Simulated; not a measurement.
Cr, fcc: geometry optimisation

These are results of an electronic-structure code, DFT, LDA (PW92), plane waves (420 eV) with PAW, scalar-relativistic, not measurements. The PAW files were generated under PBE, with cores re-solved for the functional.

k-point mesh 15×15×15, Fermi-Dirac smearing 0.05 eV, starting moments 1.50 μB. Cell and atoms relax.

Starting structure:

```yaml
crystal:
  lattice:
    - [0.0, 1.8167431579, 1.8167431579]
    - [1.8167431579, 0.0, 1.8167431579]
    - [1.8167431579, 1.8167431579, 0.0]
  atoms:
    - { symbol: Cr, position: [0.0, 0.0, 0.0], spin: 1.5 }
hamiltonian:
  xc: lda
  pseudopotentials:
    kind: paw
    paw:
      Cr: "pseudopotentials/Cr.paw"
basis:
  ecutwfc: 420
  fft_grid_basis: typed
kpoints:
  mp_grid: { grid: [15, 15, 15], shift: [0, 0, 0] }
magnetization:
  spin_polarized: true
scf:
  occupations: { method: fermi_dirac, width: 0.05 }
relax:
  max_steps: 60
  f_tol: 0.01
  cell: {}
```

Task: What cell does the relaxation end in?

Result: Fm-3m with a = 3.543 Å; 11.12 Å³ per atom against 11.99 at the start (-7.3 %).

Task: How much energy does the relaxation gain?

Result: 51.6 meV per atom.

Task: Which magnetic state does it end in?

Result: non-magnetic.

Time and hardware: the run behind this took 4.9 s on 2 threads (processor not recorded). The program was a development build.
